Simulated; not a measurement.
# Zn$_{2}$SeS (P3m1) at 2 levels of theory

One geometry, relaxed with PBE; plane waves with PAW potentials, scalar-relativistic. No spin polarisation. Gaps are the least over mesh and band path; pressure is positive in compression.

```
Zn Se S
1.0
     3.94951    0.00000    0.00000
    -1.97475    3.42037    0.00000
     0.00000    0.00000   12.93264
Zn Se S
4 2 2
Cartesian
  0.0000 0.0000 0.1396
  0.0000 0.0000 6.3313
  0.0000 2.2802 3.2334
  1.9748 1.1401 9.7029
  0.0000 0.0000 8.8130
  1.9748 1.1401 12.1803
  0.0000 0.0000 2.4944
  0.0000 2.2802 5.6024
```

```tsv
level	cutoff (eV)	k mesh	gap (eV)	pressure (GPa)
PBE	420	12×12×2	1.34	0.0
```

Question: What comes out on the same cell with r2SCAN?

Answer:
| level | cutoff (eV) | k mesh | gap (eV) | pressure (GPa) |
| --- | --- | --- | --- | --- |
| r2SCAN | 500 | 12×12×2 | 1.89 | -2.2 |

The structure comes from a generated guess; another structure or a mixture of phases may lie lower.

Wall-clock times with 8 atoms in the input, where recorded: PBE cell relaxation, 28 s; PBE single point, 1.7 min; r2SCAN single point, 1.8 min. They ran on 4 threads of AMD EPYC 7R43 (Zen 3). Each time covers all that its run computed. The hosts were shared, and the program was a development build.
